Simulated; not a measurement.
# Energy ranking of Sr4TmSi structures

Computed with an electronic-structure code, DFT PBE, scalar-relativistic, plane waves, PAW, and for the lanthanide a 4f-in-core norm-conserving potential. Settings: cutoff 690 eV, Γ-centred meshes spaced at most about 0.3 Å⁻¹, and about 0.25 Å⁻¹ or finer for metals (2π included), Gaussian smearing. No spin polarisation.

Energies over the elements count from the elements' standard structures at the same level, with no fitted energy shifts.

All energies are static (0 K, no zero-point motion). The comparison covers the computed candidates alone. The k mesh leaves some 4 meV/atom of noise in the energy of each metallic cell.

Invented guesses were relaxed alike, and ends that match in structure were merged. ΔE counts from the first row. Coordination counts Sr or Tm atoms around Si (for each partner element, those within 1.25 times its shortest distance or 1.15 times the sum of covalent radii, where it is the nearest in units of that sum or under 1.3; a plus sign parts groups by distance over the sum of covalent radii). The ends were matched against large subsets of the Crystallography Open Database and the Materials Project, so a missing match doesn't prove that a structure is unreported.

```tsv
#	reached from	type and space group	atoms	Å³/atom	coordination	ΔE (meV/atom)	gap on mesh (eV)	in databases
1	random cell	R-3m (No. 166)	6	41.9	Si 2+6	0	0.00	no match
2	TbCeO4 type (P4/mmm)	P4/mmm (No. 123)	6	45.1	Si 8	77	0.00	no match
3	random cell	P6/mmm (No. 191)	6	35.5	Si 14	79	0.00	no match
4	TaAlO4 type (Cmmm)	Cmmm (No. 65)	6	48.5	Si 6	88	0.00	no match
5	random cell	I4/mmm (No. 139)	6	42.7	Si 10	90	0.00	no match
```

The lowest: Space group R-3m (No. 166), trigonal, a = 5.778 Å, c = 26.071 Å. Sr on its first site is surrounded by 3 Si at 3.48 Å and 6 Sr at 3.89–3.93 Å; around Sr on its second site lie 1 Si at 3.08 Å, 3 Tm at 3.57 Å, 3 Sr at 3.93 Å and 3 Sr at 4.19 Å; around Tm lie 6 Sr at 3.57 Å; Si has 2 Sr at 3.08 Å and 6 Sr at 3.48 Å. Its energy over the elements is +0.17 eV/atom. It can't be a ground state, since the elements alone are lower. An observed structure of this formula, if there is one, may be missing.

```cif
data_structure
_symmetry_space_group_name_H-M 'R-3m:H'
_symmetry_Int_Tables_number 166
_cell_length_a 5.7775
_cell_length_b 5.7775
_cell_length_c 26.0709
_cell_angle_alpha 90.000
_cell_angle_beta 90.000
_cell_angle_gamma 120.000
_cell_volume 753.65
loop_
_atom_site_label
_atom_site_type_symbol
_atom_site_symmetry_multiplicity
_atom_site_Wyckoff_symbol
_atom_site_fract_x
_atom_site_fract_y
_atom_site_fract_z
_atom_site_occupancy
Sr1 Sr 6 c 0.66667 0.33333 0.03843 1
Sr2 Sr 6 c 0.66667 0.33333 0.21520 1
Tm1 Tm 3 b 0.33333 0.66667 0.16667 1
Si1 Si 3 a 0.00000 0.00000 0.00000 1
```

The second: Space group P4/mmm (No. 123), tetragonal, a = 5.351 Å, c = 9.449 Å. Sr is surrounded by 2 Si at 3.28 Å, 5 Sr at 3.78–3.79 Å and 2 Tm at 3.90 Å; around Tm lie 8 Sr at 3.90 Å; Si is surrounded by 8 Sr at 3.28 Å. Counting Sr or Tm atoms around Si, the first has Si 2+6 and the second has Si 8. Cells relaxed within their symmetry can be saddle points.

```cif
data_structure
_symmetry_space_group_name_H-M 'P4/mmm'
_symmetry_Int_Tables_number 123
_cell_length_a 5.3511
_cell_length_b 5.3511
_cell_length_c 9.4486
_cell_angle_alpha 90.000
_cell_angle_beta 90.000
_cell_angle_gamma 90.000
_cell_volume 270.56
loop_
_atom_site_label
_atom_site_type_symbol
_atom_site_symmetry_multiplicity
_atom_site_Wyckoff_symbol
_atom_site_fract_x
_atom_site_fract_y
_atom_site_fract_z
_atom_site_occupancy
Sr1 Sr 4 i 0.50000 0.00000 0.79967 1
Tm1 Tm 1 d 0.50000 0.50000 0.50000 1
Si1 Si 1 a 0.00000 0.00000 0.00000 1
```

Some types were kept out of the candidates beforehand, so the set may lack a known form.

The lanthanide is trivalent by construction, without f bands, f moments or other valences. The reference runs of the other elements, and any phases without the lanthanide, used 420 eV, which shifts energies against them by under 10 meV/atom. The lanthanide's reference is the lowest of its hcp, dhcp and fcc cells.
